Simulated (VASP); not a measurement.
**A VASP 6.6.1 single-point calculation on CaS**

INCAR

```
LREAL = .FALSE.
LWAVE = .FALSE.
NELM = 120
ALGO = Normal
NSW = 0
ISIF = 2
NBANDS = 15
ISMEAR = -5
ENCUT = 520
METAGGA = R2SCAN
PREC = High
EDIFF = 1E-7
LCHARG = .FALSE.
IBRION = -1
SIGMA = 0.5
LASPH = .TRUE.
```

KPOINTS

```
KPOINTS created by Atomic Simulation Environment
0
Gamma
6 6 6
0 0 0
```

POSCAR

```
Ca S
 1.0000000000000000
     3.3423107234999998    0.0000000000000000    0.0000000000000000
     0.0000000000000000    3.3423107234999998    0.0000000000000000
     0.0000000000000000    0.0000000000000000    3.3423107234999998
 Ca  S
   1   1
Cartesian
  0.0000000000000000  0.0000000000000000  0.0000000000000000
  1.6711553617499997  1.6711553617499997  1.6711553617499997
```

The recommended PBE PAW datasets give the neutral cell 16 valence electrons.

Command

```
mpirun -np 1 vasp_std
```

**Question.** How does this run end, and what does it give?

**Answer.** It converged. Results: gap between bands v and c on the k mesh 1.51 eV; least direct gap on the k mesh 1.63 eV; pressure 10.2 GPa. Band v is the last that the valence electrons fill when counted band by band, and c is the next.

OSZICAR

```
N       E                     dE             d eps       ncg     rms          rms(c)
DAV:   1     0.101653762695E+03    0.10165E+03   -0.78803E+03   600   0.105E+03
DAV:   2    -0.178144819678E+02   -0.11947E+03   -0.11228E+03   733   0.273E+02
DAV:   3    -0.221048443920E+02   -0.42904E+01   -0.42368E+01   784   0.492E+01
DAV:   4    -0.222906096006E+02   -0.18577E+00   -0.18567E+00   849   0.891E+00
DAV:   5    -0.222923828333E+02   -0.17732E-02   -0.17731E-02   777   0.854E-01    0.586E+00
DAV:   6    -0.190235512688E+02    0.32688E+01   -0.14418E+00   853   0.113E+01    0.509E+00
DAV:   7    -0.190205827893E+02    0.29685E-02   -0.30780E-01   733   0.382E+00    0.140E+00
DAV:   8    -0.190099158620E+02    0.10667E-01   -0.50121E-02   733   0.171E+00    0.113E+00
DAV:   9    -0.190086187606E+02    0.12971E-02   -0.58939E-03   734   0.812E-01    0.287E-01
DAV:  10    -0.190086458590E+02   -0.27098E-04   -0.27725E-04   756   0.152E-01    0.484E-02
DAV:  11    -0.190086646972E+02   -0.18838E-04   -0.14288E-04   719   0.703E-02    0.164E-02
DAV:  12    -0.190086561970E+02    0.85002E-05   -0.21440E-05   747   0.346E-02    0.721E-03
DAV:  13    -0.190086566629E+02   -0.46586E-06   -0.14128E-06   700   0.981E-03    0.162E-03
DAV:  14    -0.190086565982E+02    0.64708E-07   -0.35186E-08   413   0.144E-03
   1 F= -.19008657E+02 E0= -.19008657E+02  d E =0.000000E+00
```

Standard output (part)

```
POSCAR found type information on POSCAR CaS
 POSCAR found :  2 types and       2 ions
 LDA part: xc-table for (None), standard interpolation
 POSCAR, INCAR and KPOINTS ok, starting setup
 WAVECAR not read
 entering main loop
```

On sound settings r²SCAN gives a gap of 1.51 eV on its mesh and a pressure of 10.1 GPa for the intended cell.

Run time: the VASP run behind this (2 atoms in its input) took 43 s on one MPI rank of Intel Xeon Platinum 8488C. The host was shared with other jobs.
